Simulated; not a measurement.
Trial structure of TmH2, not yet relaxed:

```
CELL_PARAMETERS angstrom
0.00000 2.56072 2.56072
2.56072 0.00000 2.56072
2.56072 2.56072 0.00000
ATOMIC_POSITIONS crystal
Tm 0.00000 0.00000 0.00000
H 0.25000 0.25000 0.25000
H 0.75000 0.75000 0.75000
```

All numbers below come from DFT PBE, scalar-relativistic, plane waves, PAW, and for the lanthanide a 4f-in-core norm-conserving potential. Plane waves to 690 eV, a k mesh through Γ of 6×6×6 on the computed 3-atom cell and Gaussian smearing (0.10 eV); no spin polarisation.

Energies over the elements count from the elements' standard structures at the same level (H₂ as a molecule), with no fitted energy shifts.

Problem. What does a single point on this coarse mesh give?

Solution. The pressure is -2.4 GPa (it wants to contract), the largest force is 0.00 eV/Å (symmetry fixes the atoms), and the energy is −0.68 eV/atom against the elements. The shortest distance is 2.22 Å.

Problem. Is it a good guess?

Solution. A good one: relaxing gains under 0.1 eV/atom (the start's value is from the coarse mesh, so the gain is rough) in 7 ionic steps and ends at −0.69 eV/atom on the finer mesh. The symmetry stays Fm-3m (No. 225). The end has the fluorite type. The volume per atom shrinks by 2.8 %, from 11.2 to 10.9 Å³. The shortest distance goes from 2.22 Å (Tm–H) to 2.20 Å (Tm–H). Conventional cell: a = 5.073 Å. Tm has 8 H at 2.20 Å; H has 4 Tm at 2.20 Å and 6 H at 2.54 Å.

The last run used a 16×16×16 mesh for its 3-atom cell and Gaussian smearing of 0.10 eV. With hydrogen, zero-point motion can shift formation energies by some tens of meV/atom. The relaxation can't lower the symmetry of the start, and the grade says only how near the guess is to its own end. A later test with randomly moved atoms came back to the same energy, though modes that don't fit the test's cell weren't probed.

The lanthanide is trivalent by construction, without f bands, f moments or other valences. The reference runs of the other elements, and any phases without the lanthanide, used 420 eV, which shifts energies against them by under 10 meV/atom. The lanthanide's reference is the lowest of its hcp, dhcp and fcc cells.

Wall times with 3 atoms in the input, where recorded: PBE single point, 0.91 s; PBE cell relaxation, 45 s. They ran on one thread of Arm Neoverse V1. Launch command: `dft run input.yaml --threads 1 --pin off --max-ram 2560MiB --backend cpu --events-out ev --progress --plain --runs-dir out`. Each time covers all that its run computed. The hosts were shared with other jobs. The program was a development build.
